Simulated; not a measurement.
The calculation used an electronic-structure code, DFT PBE, scalar-relativistic, plane waves, PAW. Settings: cutoff 420 eV, Γ-centred meshes spaced at most about 0.3 Å⁻¹, and about 0.25 Å⁻¹ or finer for metals (2π included), Gaussian smearing. No spin polarisation.

The zero of energy is the elements' standard structures at the same level; no fitted shifts are applied.

All energies are static (0 K, no zero-point motion). Only the structures computed here compete, so a lower one can exist.

A search for BPd4 gave 7 distinct relaxed structures, 1 of them from databases. Coordination counts Pd atoms around B (those within 1.25 times the shortest such distance or 1.15 times the sum of covalent radii). Cells relaxed within their symmetry can be saddle points.

Question: What is the best candidate for BPd4?

Answer: The one with space group P-6m2 (No. 187), reached from: random cell. It has a = 5.417 Å, c = 2.809 Å, 14.3 Å³/atom, no gap on the mesh. B is surrounded by 6 Pd at 2.12 Å, 2 B at 2.81 Å and 3 Pd at 3.13 Å; Pd on a site of symmetry mm2 is surrounded by 2 B at 2.12 Å, 6 Pd at 2.67–2.81 Å and 4 Pd at 3.05 Å; Pd on a site of symmetry -6m2 is surrounded by 2 Pd at 2.81 Å, 12 Pd at 3.05 Å and 3 B at 3.13 Å. Its energy over the elements is −0.09 eV/atom. It lies below the elements, which doesn't yet make it stable against other compounds or structures. It is an invented cell; the lowest one relaxed from a database has space group Pmm2 (No. 25) and lies 92 meV/atom higher.

```cif
data_structure
_symmetry_space_group_name_H-M 'P-6m2'
_symmetry_Int_Tables_number 187
_cell_length_a 5.4165
_cell_length_b 5.4165
_cell_length_c 2.8085
_cell_angle_alpha 90.000
_cell_angle_beta 90.000
_cell_angle_gamma 120.000
_cell_volume 71.36
loop_
_atom_site_label
_atom_site_type_symbol
_atom_site_symmetry_multiplicity
_atom_site_Wyckoff_symbol
_atom_site_fract_x
_atom_site_fract_y
_atom_site_fract_z
_atom_site_occupancy
B1 B 1 e 0.66667 0.33333 0.00000 1
Pd1 Pd 3 k 0.49771 0.50229 0.50000 1
Pd2 Pd 1 a 0.00000 0.00000 0.00000 1
```

Question: How much higher is the Im-3m structure with 14.9 Å³/atom and coordination B 8 (reached from: MnGa4 type (Im-3m))?

Answer: 202 meV/atom. It has no gap on its mesh.

Question: How much higher is the P-43m structure with 14.8 Å³/atom and coordination B 4 (reached from: random cell)?

Answer: 100 meV/atom. It has no gap on its mesh.

Some structure types and database cells were kept out of the candidates from the start, so a known form may be missing.
